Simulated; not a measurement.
Antifluorite Cu2Se: an output whose functional has been blanked. The cell was relaxed with r2SCAN and then strained (isotropic -1.3 % on every length), with the atoms relaxed again with r2SCAN; k points keep the names of the unstrained zone.

```yaml
crystal:
  lattice:
    - [0.00000, 2.84995, 2.84995]
    - [2.84995, 0.00000, 2.84995]
    - [2.84995, 2.84995, 0.00000]
  atoms:
    - { symbol: Se, position: [0.00000, 0.00000, 0.00000] }
    - { symbol: Cu, position: [0.25000, 0.25000, 0.25000] }
    - { symbol: Cu, position: [0.75000, 0.75000, 0.75000] }
```

```
Crystal: 3 atoms, lattice volume = 46.296 Å³
Basis set: ecut = 420 eV, 893 PW (Γ)
Bands: 31, of which v1, the nominal top of the filled ones, is band 27 counted from 1 (26 counted from 0)
Symmetry: 48 space group operations
Space group: Fm-3m (ITA 225)
k-points: 16 of 216
preconditioner: auto → none  [σ=0.020 eV  ℏωp=28.9 eV]
hybrid outer 1: dexx = +3.441e-2 eV, tail = 2.91e-4 eV
hybrid outer 2: dexx = +3.323e-6 eV, tail = 1.37e-7 eV, Δε = 9.32e-3 eV
hybrid outer 3: dexx = +3.539e-9 eV, tail = 4.53e-9 eV, Δε = 2.92e-4 eV, ΔF = 1.39e-17 eV/Å
hybrid SCF converged: 3 outer / 16 inner (+9 warm-up)
Free energy (F): -18719.370316 eV
Internal energy: -18719.369974 eV  (E = F + TS)
E sigma→0 (E₀):  -18719.370145 eV
Entropy (-TS):   -0.000342 eV (-0.114 meV/atom)
Fermi energy:    13.443899 eV
--- Stress (GPa, compression-positive) ---
        6.492361       0.000000       0.000000
        0.000000       6.492361       0.000000
        0.000000       0.000000       6.492361
  P = ⅓ Tr σ = 6.4924 GPa (64.924 kbar)
--- Band table (eV; the first three rows and the last of 16) ---
  k-point 0: bands = […, 9.8999, 10.3746, 10.3746, 13.4063, 13.4063, 13.4063, 13.4523, 17.5175, 17.5175, 17.5175]
  k-point 1: bands = […, 9.8175, 10.1994, 10.1994, 11.6523, 13.0632, 13.0632, 14.6611, 17.8178, 18.1986, 18.1986]
  k-point 2: bands = […, 9.5865, 9.8012, 9.8012, 10.2368, 12.6371, 12.6371, 14.8002, 18.7602, 18.7602, 19.6854]
  k-point 15: bands = […, 9.5933, 9.6452, 9.8422, 9.8881, 10.6793, 10.7257, 17.0987, 17.4798, 20.6961, 20.7885]
```

The file bands.tsv (bands near the Fermi energy, numbered from 0, rounded):
```tsv
# k_distance	band_22	band_23	band_24	band_25	band_26	band_27	band_28	band_29	band_30
# fermi_ev = 13.443906
# [0, 0, 0] at k_distance = 0.000000
# [0.5, 0, 0.5] at k_distance = 1.102333
# [0.625, 0.25, 0.625] at k_distance = 1.492067
# [0.375, 0.375, 0.75] at k_distance = 2.167106
# [0.5, 0.5, 0.5] at k_distance = 2.842145
# [0.5, 0.25, 0.75] at k_distance = 3.621612
# levels_relative_to = fermi_ev
0.000	-3.069	-3.069	-0.038	-0.038	-0.038	0.008	4.074	4.074	4.074
1.102	-3.491	-3.232	-3.232	-3.114	-2.734	2.141	2.443	9.523	10.834
1.492	-3.746	-3.652	-3.629	-2.691	-2.339	2.503	5.083	7.640	8.536
2.167	-3.746	-3.652	-3.629	-2.691	-2.339	2.503	5.083	7.640	8.536
2.842	-3.978	-3.978	-3.712	-0.951	-0.951	1.310	5.242	5.242	7.368
3.622	-3.782	-3.673	-3.661	-2.720	-2.720	4.959	5.620	5.620	5.620
```
In order the rows are Γ, X, U, K, L, W.

Task: Which functional gave these numbers?
A. Hartree-Fock
B. HSE06
C. LC-ωPBE
D. PBE

Result: B. HSE06. The exchange loop shows exact exchange. HSE06 gives a direct gap of 0.05 eV at Γ. (This is within a few times the smearing of 0.02 eV, so the filling near the edges can be smeared.) The stress of a hybrid is loosely converged here. The log narrows the family; the member has to be judged from the numbers.

Command: `dft run input.yaml --threads 4 --pin off --max-ram 3686MiB --backend cpu --events-out ev --progress --plain --runs-dir out`.

The cell comes from a prototype generator: it can be a known phase or a hypothetical one. Spin polarisation is off.

Spin-orbit coupling is left out.

Gaps or overlaps of about a tenth of an eV are at the limit of these meshes: between the points read a gap can be smaller or closed.

The meshes of the hybrids are coarse, so their gaps aren't converged to the digits shown.

Run time: the HSE06 single point behind this (3 atoms in its input) took 34 s on 4 threads (processor not recorded). The program was a development build.
